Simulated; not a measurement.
PbF2 as a 2H monolayer at its r2SCAN geometry, run in a PAW code at 3 levels of theory. No magnetic order and no zero-point or thermal motion; the cell was built from a prototype and may be hypothetical.

The PBE+SOC input:
```yaml
crystal:
  lattice:
    - [3.698320446, 0.0, 0.0]
    - [-1.849160223, 3.2028394576, 0.0]
    - [0.0, 0.0, 28.7927484016]
  atoms:
    - { symbol: Pb, position: [0.3333333333, 0.6666666667, 0.3125787047] }
    - { symbol: F, position: [0.6666666667, 0.3333333333, 0.3565512384] }
    - { symbol: F, position: [0.6666666667, 0.3333333333, 0.268606171] }
  periodic: [true, true, false]
kpoints:
  mp_grid: { grid: [12, 12, 1] }
  band_path:
    path:
      - [0.0, 0.0, 0.0]
      - [0.5, 0.0, 0.0]
      - [0.3333333333, 0.3333333333, 0.0]
      - [0.0, 0.5, 0.0]
    npoints: 1
hamiltonian:
  xc: pbe
scf:
  occupations: { method: fixed }
  n_extra_bands: 8
magnetization:
  noncollinear: true
  spin_orbit: true
output:
  forces: true
  stress: true
  eigenvalues: true
  write_density: true
  write_potential: true
  elf: true
  volumetric_format: npy
```

Main results, then, where recorded, the levels near the gap in eV from the Fermi energy (columns number the bands from 0), one row a point of the path (Γ, M, K, M):
```
Crystal: 3 atoms, lattice volume = 341.054 Å³
Symmetry: 12 space group operations + 12 with time reversal
Magnetic group: BNS 187.210 (UNI 1440)
```
```
Basis set: ecut = 420 eV, 6661 PW (Γ)
k-points: 19 of 144 (time reversal used)
SCF converged after 8 iterations
Free energy (F): -13562.196379 eV
Fermi energy:    -7.842051 eV
--- Forces (eV/Å), atoms counted from 1 ---
  atom   1  Pb      0.00000      0.00000      0.00000
  atom   2  F       0.00000      0.00000      0.23826
  atom   3  F       0.00000      0.00000    -0.23826
--- 2D stress c σ (N/m, compression-positive) ---
        1.134700       0.000000       0.000000
        0.000000       1.134700       0.000000
        0.000000       0.000000       0.000000
  P = ½ c Tr σ = 1.1347 N/m
```
```tsv
band_22	band_23	band_24	band_25	band_26	band_27	band_28	band_29	band_30	band_31	band_32	band_33
-1.999	-1.999	-1.603	-1.603	-1.423	-1.423	3.377	3.377	7.049	7.049	7.367	7.367
-2.027	-2.027	-1.287	-1.287	-0.353	-0.353	3.283	3.283	6.061	6.061	7.907	7.907
-2.214	-2.209	-1.277	-1.272	-0.032	0.000	3.572	4.444	4.725	6.635	6.664	7.024
-2.027	-2.027	-1.287	-1.287	-0.353	-0.353	3.283	3.283	6.061	6.061	7.907	7.907
```

PBE+SOC gives an indirect gap of 3.28 eV, from K to M; the least direct gap is 3.57 eV at K.

**Question.** In the first input these blocks are replaced (the band path and keys that only write files left aside):
```yaml
kpoints:
  mp_grid: { grid: [6, 6, 1] }
hamiltonian:
  xc: hse06
scf:
  occupations: { method: fixed }
  n_extra_bands: 4
```
(magnetization left out)
What comes out?

**Answer.**
```
Basis set: ecut = 420 eV, 6661 PW (Γ)
k-points: 7 of 36 (time reversal used)
Exchange kernel: α = 0.2500, screened, ω = 0.2079 Å⁻¹, Wigner–Seitz truncation, v(0) = 1046.4813 eV·Å³, q-mesh 6×6×1
hybrid outer 1: dexx = +1.051e-2 eV, tail = 2.36e-5 eV
hybrid outer 2: dexx = +2.883e-7 eV, tail = 1.31e-8 eV, Δε = 3.47e-3 eV, ΔF = 4.08e-3 eV/Å
hybrid SCF converged: 2 outer / 12 inner (+2 warm-up)
Free energy (F): -13526.780293 eV
Fermi energy:    -8.799955 eV
--- Forces (eV/Å), atoms counted from 1 ---
  atom   1  Pb      0.00000      0.00000      0.00000
  atom   2  F       0.00000      0.00000    -0.01933
  atom   3  F       0.00000      0.00000      0.01933
--- 2D stress c σ (N/m, compression-positive) ---
        0.483832       0.000000       0.000000
        0.000000       0.483832       0.000000
        0.000000       0.000000       0.000000
  P = ½ c Tr σ = 0.4838 N/m
```
```tsv
band_11	band_12	band_13	band_14	band_15	band_16
-2.548	-2.015	-1.939	4.969	8.488	8.820
-2.553	-1.873	-0.355	4.632	7.743	9.215
-2.747	-1.860	0.000	5.300	7.394	8.058
-2.553	-1.873	-0.355	4.632	7.743	9.215
```
The HSE06 gap is indirect, 4.63 eV (K to M), below the direct gap of 4.99 eV at M. The mean stress, +0.5 N/m, is small, and the program warns that its thresholds are loose for a hybrid's stress.

PBE0. Against the first input these blocks differ (the band path and keys that only write files left aside):
```yaml
kpoints:
  mp_grid: { grid: [6, 6, 1] }
hamiltonian:
  xc: pbe0
scf:
  occupations: { method: fixed }
  n_extra_bands: 4
```
(magnetization left out)

```
Basis set: ecut = 420 eV, 6661 PW (Γ)
k-points: 7 of 36 (time reversal used)
Exchange kernel: α = 0.2500, full range, Wigner–Seitz truncation, v(0) = 18108.2311 eV·Å³, q-mesh 6×6×1
hybrid outer 1: dexx = +1.487e-2 eV, tail = 2.76e-5 eV
hybrid outer 2: dexx = +4.045e-7 eV, tail = 1.20e-8 eV, Δε = 3.34e-3 eV, ΔF = 1.05e-3 eV/Å
hybrid SCF converged: 2 outer / 11 inner (+2 warm-up)
Free energy (F): -13523.971381 eV
Fermi energy:    -9.179032 eV
--- Forces (eV/Å), atoms counted from 1 ---
  atom   1  Pb      0.00000      0.00000      0.00000
  atom   2  F       0.00000      0.00000    -0.02568
  atom   3  F       0.00000      0.00000      0.02568
--- 2D stress c σ (N/m, compression-positive) ---
        0.454374       0.000000       0.000000
        0.000000       0.454374       0.000000
        0.000000       0.000000       0.000000
  P = ½ c Tr σ = 0.4544 N/m
```
```tsv
band_11	band_12	band_13	band_14	band_15	band_16
-2.580	-2.052	-1.971	5.699	9.055	9.290
-2.586	-1.908	-0.360	5.351	8.492	9.969
-2.782	-1.894	0.000	6.031	8.132	8.810
-2.586	-1.908	-0.360	5.351	8.492	9.969
```

PBE0 gives an indirect gap of 5.35 eV, from K to M; the least direct gap is 5.71 eV at M. The mean stress, +0.5 N/m, is small, and the program warns that its thresholds are loose for a hybrid's stress.

Small level splittings and stresses of the hybrids carry the error of their coarser meshes.

Totals of different functionals, or with and without spin-orbit coupling, can't be compared.

Only the levels marked +SOC include spin-orbit coupling.

The meshes of the hybrids are coarse, so their gaps aren't converged to the digits shown.

For some runs the program warns that the potential is rough where the density is thin, which bears on empty states near the vacuum.

Time and hardware: 6 timed runs behind this (inputs of 3 atoms) needed 8.5 to 37 s of wall time each (median 19 s), on 2 threads of AMD EPYC 7R13 (Zen 3), plus one NVIDIA H100 GPU for 5 of the runs. Of these: PBE band structure, 8.5 s on 2 threads; r2SCAN relaxation, 13 s on one NVIDIA H100 GPU, with 2 threads; HSE06 single point, 25 s on one NVIDIA H100 GPU, with 2 threads; PBE relaxation, 29 s on one NVIDIA H100 GPU, with 2 threads; PBE0 single point, 37 s on one NVIDIA H100 GPU, with 2 threads. The times give a sense of scale, and aren't a controlled comparison. The hosts were shared with other jobs. The program was a development build.
